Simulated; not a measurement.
# AlGa3Sb4 (I-42m) at 2 levels of theory

One geometry, relaxed with PBE; plane waves with PAW potentials, scalar-relativistic. No spin polarisation. Gaps are the least over mesh and band path; pressure is positive in compression.

```
Al Ga Sb
1.0
    -3.10835    3.10835    6.21684
     3.10835   -3.10835    6.21684
     3.10835    3.10835   -6.21684
Al Ga Sb
1 3 4
Direct
  0.00000 0.00000 0.00000
  0.75000 0.25000 0.50000
  0.50000 0.50000 0.00000
  0.25000 0.75000 0.50000
  0.37541 0.37541 0.50075
  0.12535 0.62459 0.00000
  0.87465 0.87465 0.49925
  0.62459 0.12535 0.00000
```

```json
{"level": "PBE", "cutoff (eV)": "420", "k mesh": "8×8×8", "gap (eV)": "0.08", "pressure (GPa)": "0.0"}
```

Question: What comes out on the same cell with r2SCAN?

Answer:
```
 level  cutoff (eV)  k mesh  gap (eV)  pressure (GPa)
r2SCAN          500   8×8×8      0.51            -1.7
```

Spin-orbit coupling matters for the bands of heavy elements and is left out.

It was reached by relaxing an invented guess, and it needn't be the stable form of this composition.

Wall times with 8 atoms in the input, where recorded: PBE cell relaxation, 5 min; PBE single point, 8.9 min; r2SCAN single point, 12 min. They ran on one thread of Intel Xeon Platinum 8259CL (Skylake/Cascade Lake). Each time covers all that its run computed. The hosts were shared, and the program was a development build.
